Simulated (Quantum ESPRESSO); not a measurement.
# MgO (Periclase): zone-centre phonons

Which modes does MgO (Periclase) have at the zone centre?

Program: Quantum ESPRESSO 7.5. Level of theory: DFT LDA, scalar-relativistic, plane waves, PseudoDojo norm-conserving pseudopotentials. Results are calculated unless marked as measured.

The database entry behind the starting cell differs from later determinations by our own check (about 0.1 % long), so it need not match the best structure at ambient conditions.

### Step 1. Starting point

It takes space group Fm-3m (No. 225, cubic). Conventional cell: a = 4.217 Å, b = 4.217 Å, c = 4.217 Å, α = 90.00°, β = 90.00°, γ = 90.00°. Nearest to Mg lie 6 O at 2.11 Å. O has 6 Mg at 2.11 Å nearest. Farther neighbours and most contacts between anions are not listed.

### Step 2. A first look

Before anything dear is run, a loose run with smearing shows whether this is a metal and how far the cell is from rest.

Input file probe.in:

```
&control
   calculation = 'scf'
   prefix = 'x'
   outdir = './tmp'
   pseudo_dir = './pseudo'
   tprnfor = .true.
   tstress = .true.
   verbosity = 'high'
/
&system
   ibrav = 2
   celldm(1) = 7.96897507
   nat = 2
   ntyp = 2
   ecutwfc = 92.0
   occupations = 'smearing'
   smearing = 'gaussian'
   degauss = 0.01
/
&electrons
   conv_thr = 1.0d-07
   mixing_beta = 0.7
   electron_maxstep = 100
/
ATOMIC_SPECIES
 Mg     24.3050  Mg.upf
 O      15.9990  O.upf
ATOMIC_POSITIONS crystal
 Mg     0.000000000   0.000000000   0.000000000
 O      0.500000000   0.500000000   0.500000000
K_POINTS automatic
 8 8 8 0 0 0
```

Command:

```
$ OMP_NUM_THREADS=1 mpirun -n 4 pw.x -nk 4 -in probe.in > probe.out
```

Output:

```text
[banners, grids, parts of the stress and lines that vanish by symmetry left out]
Program PWSCF v.7.5
     bravais-lattice index     =            2
     lattice parameter (alat)  =       7.9690  a.u.
[...]
kinetic-energy cutoff     =      92.0000  Ry
     charge density cutoff     =     368.0000  Ry
     scf convergence threshold =      1.0E-07
[...]
Exchange-correlation= SLA  PW   NOGX NOGC
                           (   1   4   0   0   0   0   0)
[...]
48 Sym. Ops., with inversion, found
[...]
(     0          1          0      )
                  (     0          0          1      )
[...]
(  0.0000000  1.0000000  0.0000000 )
                  (  0.0000000  0.0000000  1.0000000 )
[...]
(     1          0         -1      )
                  (     0          0         -1      )
[...]
(  0.0000000 -1.0000000  0.0000000 )
[...]
(     0          1         -1      )
                  (     0          1          0      )
[...]
( -1.0000000  0.0000000  0.0000000 )
                  (  0.0000000  1.0000000  0.0000000 )
[...]
number of k points=    29  Gaussian smearing, width (Ry)=  0.0100
[...]
End of self-consistent calculation
[...]
the Fermi energy is    10.1911 ev
!    total energy              =    -151.83408226 Ry
[...]
convergence has been achieved in   7 iterations
[...]
atom    1 type  1   force =     0.00000000    0.00000000   -0.00000000
     atom    2 type  2   force =     0.00000000    0.00000000   -0.00000000
[...]
Total force =     0.000000     Total SCF correction =     0.000000
[...]
total   stress  (Ry/bohr**3)                   (kbar)     P=      -64.73
[...]
XML data file, charge density, pseudopotentials, collected wavefunctions

   JOB DONE.
```

It took 3.5 s on 4 MPI ranks of Intel Xeon Platinum 8259CL at 2.50GHz (Skylake/Cascade Lake), shared host.

Numbers from this step:

```yaml
volume_per_atom: 9.374 Å³
pressure: -6.473 GPa
gap_on_the_k_mesh: 4.655 eV
```

A gap of 4.7 eV opens on this mesh, so the crystal is taken as an insulator; the start stands at -6.5 GPa.

### Step 3. Relaxing the cell and atoms

The relaxation runs at a cutoff a fifth above that of the response, since stress converges more slowly with the basis than frequencies do. Forces and stress are brought to rest with tight thresholds.

Input file relax.in:

```
&control
   calculation = 'vc-relax'
   prefix = 'x'
   outdir = './tmp'
   pseudo_dir = './pseudo'
   tprnfor = .true.
   tstress = .true.
   forc_conv_thr = 2.0d-05
   etot_conv_thr = 1.0d-07
   nstep = 40
/
&system
   ibrav = 2
   celldm(1) = 7.96897507
   nat = 2
   ntyp = 2
   ecutwfc = 110
   occupations = 'fixed'
   nbnd = 10
/
&electrons
   conv_thr = 1.0d-11
   mixing_beta = 0.7
   electron_maxstep = 100
/
&ions
/
&cell
   press_conv_thr = 0.2
/
ATOMIC_SPECIES
 Mg     24.3050  Mg.upf
 O      15.9990  O.upf
ATOMIC_POSITIONS crystal
 Mg     0.000000000   0.000000000   0.000000000
 O      0.500000000   0.500000000   0.500000000
K_POINTS automatic
 10 10 10 0 0 0
```

Command:

```
$ OMP_NUM_THREADS=1 mpirun -n 4 pw.x -nk 4 -in relax.in > relax.out
```

Output:

```text
[banners, grids, parts of the stress and lines that vanish by symmetry left out]
[banner, memory and clock lines left out]
Program PWSCF v.7.5

[...]
kinetic-energy cutoff     =     110.0000  Ry
     charge density cutoff     =     440.0000  Ry
     scf convergence threshold =      1.0E-11
[...]
energy convergence thresh.=      1.0E-07
     force convergence thresh. =      2.0E-05
     press convergence thresh. =      2.0E-01
     Exchange-correlation= SLA  PW   NOGX NOGC
                           (   1   4   0   0   0   0   0)
[...]
48 Sym. Ops., with inversion, found
[...]
number of k points=    47
[...]
End of self-consistent calculation
[...]
highest occupied, lowest unoccupied level (ev):     7.6475   12.3031
!    total energy              =    -151.83410832 Ry
[...]
convergence has been achieved in  12 iterations
[...]
atom    1 type  1   force =    -0.00000000   -0.00000000    0.00000000
     atom    2 type  2   force =     0.00000000    0.00000000    0.00000000
     Total force =     0.000000     Total SCF correction =     0.000000
[...]
total   stress  (Ry/bohr**3)                   (kbar)     P=      -64.28
[...]
number of bfgs steps    =   0
[...]
CELL_PARAMETERS (alat=  7.96897507)
[...]
ATOMIC_POSITIONS (crystal)
Mg               0.0000000000       -0.0000000000       -0.0000000000
O                0.5000000000        0.5000000000        0.5000000000
[...]
New effective cutoffs (rho, wfc):  449.28  112.42
[...]
End of self-consistent calculation
[...]
highest occupied, lowest unoccupied level (ev):     8.0584   13.0421
!    total energy              =    -151.83520545 Ry
[...]
convergence has been achieved in   7 iterations
[...]
atom    1 type  1   force =     0.00000000    0.00000000    0.00000000
     atom    2 type  2   force =    -0.00000000    0.00000000   -0.00000000
     Total force =     0.000000     Total SCF correction =     0.000000
[...]
total   stress  (Ry/bohr**3)                   (kbar)     P=      -12.95
[...]
number of bfgs steps    =   1
[...]
CELL_PARAMETERS (alat=  7.96897507)
[...]
ATOMIC_POSITIONS (crystal)
Mg               0.0000000000       -0.0000000000       -0.0000000000
O                0.5000000000        0.5000000000        0.5000000000
[...]
New effective cutoffs (rho, wfc):  451.73  113.03
[...]
End of self-consistent calculation
[...]
highest occupied, lowest unoccupied level (ev):     8.1623   13.2292
!    total energy              =    -151.83524660 Ry
[...]
convergence has been achieved in   7 iterations
[...]
atom    1 type  1   force =    -0.00000000   -0.00000000    0.00000000
     atom    2 type  2   force =     0.00000000    0.00000000    0.00000000
     Total force =     0.000000     Total SCF correction =     0.000000
[...]
total   stress  (Ry/bohr**3)                   (kbar)     P=        0.87
[...]
number of bfgs steps    =   2
[...]
CELL_PARAMETERS (alat=  7.96897507)
[...]
ATOMIC_POSITIONS (crystal)
[...]
New effective cutoffs (rho, wfc):  451.57  113.00
[...]
End of self-consistent calculation
[...]
highest occupied, lowest unoccupied level (ev):     8.1558   13.2175
!    total energy              =    -151.83524678 Ry
[...]
convergence has been achieved in   5 iterations
[...]
atom    1 type  1   force =    -0.00000000   -0.00000000   -0.00000000
     atom    2 type  2   force =     0.00000000    0.00000000   -0.00000000
     Total force =     0.000000     Total SCF correction =     0.000000
[...]
total   stress  (Ry/bohr**3)                   (kbar)     P=       -0.01
[...]
number of bfgs steps    =   3
[...]
small trust_radius: resetting bfgs history
[...]
CELL_PARAMETERS (alat=  7.96897507)
[...]
ATOMIC_POSITIONS (crystal)
[...]
New effective cutoffs (rho, wfc):  451.57  113.00
[...]
End of self-consistent calculation
[...]
highest occupied, lowest unoccupied level (ev):     8.1558   13.2176
!    total energy              =    -151.83524678 Ry
[...]
convergence has been achieved in   2 iterations
[...]
atom    1 type  1   force =     0.00000000    0.00000000    0.00000000
     atom    2 type  2   force =    -0.00000000   -0.00000000   -0.00000000
     Total force =     0.000000     Total SCF correction =     0.000000
[...]
total   stress  (Ry/bohr**3)                   (kbar)     P=       -0.00
[...]
bfgs converged in   5 scf cycles and   4 bfgs steps
[...]
End of BFGS Geometry Optimization
     Final enthalpy           =    -151.8352467799 Ry
     File ./tmp/x.bfgs deleted, as requested
[...]
CELL_PARAMETERS (alat=  7.96897507)
[...]
ATOMIC_POSITIONS (crystal)
Mg               0.0000000000       -0.0000000000        0.0000000000
O                0.5000000000        0.5000000000        0.5000000000
[...]
Final scf calculation at the relaxed structure.
[...]
kinetic-energy cutoff     =     110.0000  Ry
     charge density cutoff     =     440.0000  Ry
     scf convergence threshold =      1.0E-13
[...]
press convergence thresh. =      2.0E-01
     Exchange-correlation= SLA  PW   NOGX NOGC
                           (   1   4   0   0   0   0   0)
[...]
48 Sym. Ops., with inversion, found
[...]
number of k points=    47
[...]
End of self-consistent calculation
[...]
highest occupied, lowest unoccupied level (ev):     8.1558   13.2176
!    total energy              =    -151.83524490 Ry
[...]
convergence has been achieved in  12 iterations
[...]
atom    1 type  1   force =     0.00000000    0.00000000    0.00000000
     atom    2 type  2   force =     0.00000000    0.00000000    0.00000000
     Total force =     0.000000     Total SCF correction =     0.000000
[...]
total   stress  (Ry/bohr**3)                   (kbar)     P=        0.02
[...]
XML data file, charge density, pseudopotentials, collected wavefunctions
```

Elapsed: 26 s, on 4 MPI ranks.

The steps of the relaxation:

```csv
step,energy less that of the first step (eV),largest force (eV/Å),pressure (GPa),volume (Å³)
1,0.0000,0.0000,-6.43,18.75
2,-0.0149,0.0000,-1.29,18.14
3,-0.0155,0.0000,0.09,17.99
4,-0.0155,0.0000,0.00,18.00
5,-0.0155,0.0000,0.00,18.00
6,-0.0155,0.0000,0.00,18.00
```

```
conventional cell, symmetrised  before  after  change
                         a (Å)   4.217  4.160  -1.3 %
                         b (Å)   4.217  4.160  -1.3 %
                         c (Å)   4.217  4.160  -1.3 %
              volume (Å³/atom)    9.37   9.00  -4.0 %
```

The relaxed structure:

```
CELL_PARAMETERS angstrom
-2.08016 0.00000 2.08016
0.00000 2.08016 2.08016
-2.08016 2.08016 0.00000
ATOMIC_POSITIONS crystal
Mg 0.00000 0.00000 0.00000
O 0.50000 0.50000 0.50000
```

The last row of the table of steps is pw.x's closing run on a basis chosen anew for the final cell, so its energy can jump.

Read from the output:

- volume per atom: 9.001 Å³
- pressure: 0.002 GPa
- gap on the k-mesh: 5.062 eV

The volume changes by -4.0 % from the cell with which this run began.

### Step 4. Self-consistent run for the response

Perturbation theory inherits every error of the wavefunctions, so the threshold is set near the limit of the arithmetic. With a gap, occupations are fixed, which also allows the response to an electric field.

Input file scf.in:

```
&control
   calculation = 'scf'
   prefix = 'x'
   outdir = './tmp'
   pseudo_dir = './pseudo'
   tprnfor = .true.
   tstress = .true.
/
&system
   ibrav = 2
   celldm(1) = 7.86185968
   nat = 2
   ntyp = 2
   ecutwfc = 92.0
   occupations = 'fixed'
   nbnd = 10
/
&electrons
   conv_thr = 1.0d-12
   mixing_beta = 0.7
   electron_maxstep = 100
/
ATOMIC_SPECIES
 Mg     24.3050  Mg.upf
 O      15.9990  O.upf
ATOMIC_POSITIONS crystal
 Mg     0.000000000   0.000000000   0.000000000
 O      0.500000000   0.500000000   0.500000000
K_POINTS automatic
 12 12 12 0 0 0
```

Command:

```
$ OMP_NUM_THREADS=1 mpirun -n 4 pw.x -nk 4 -in scf.in > scf.out
```

Output:

```text
[banners, grids, parts of the stress and lines that vanish by symmetry left out]
[banner, memory and clock lines left out]
Program PWSCF v.7.5

[...]
kinetic-energy cutoff     =      92.0000  Ry
     charge density cutoff     =     368.0000  Ry
     scf convergence threshold =      1.0E-12
[...]
Exchange-correlation= SLA  PW   NOGX NOGC
                           (   1   4   0   0   0   0   0)
[...]
48 Sym. Ops., with inversion, found
[...]
number of k points=    72
[...]
End of self-consistent calculation
[...]
highest occupied, lowest unoccupied level (ev):     8.1559   13.2177
!    total energy              =    -151.83521977 Ry
[...]
convergence has been achieved in  12 iterations
[...]
atom    1 type  1   force =     0.00000000    0.00000000    0.00000000
     atom    2 type  2   force =     0.00000000    0.00000000    0.00000000
     Total force =     0.000000     Total SCF correction =     0.000000
[...]
total   stress  (Ry/bohr**3)                   (kbar)     P=       -0.08
[...]
XML data file, charge density, pseudopotentials, collected wavefunctions
```

The job ended after 7.7 s (4 MPI ranks; 30 s of CPU time).

Numbers from this step:

| Property | Result |
| --- | --- |
| pressure | -0.008 GPa |

The cell stands at -0.008 GPa, close enough for phonons.

(Part 1 of 4 ends here.)

[Host names and launcher messages were left out of these logs when they were recorded.]

[Logs are printed without paths, hosts, clocks, repeated set-up lines and the standing remarks that a program may print on its own settings, such as how far it seeks lower states.]

[Hosts, paths, dates, database ids (printed as entryN), source tags and the programs' standing remarks are cut or masked in the printed files.]
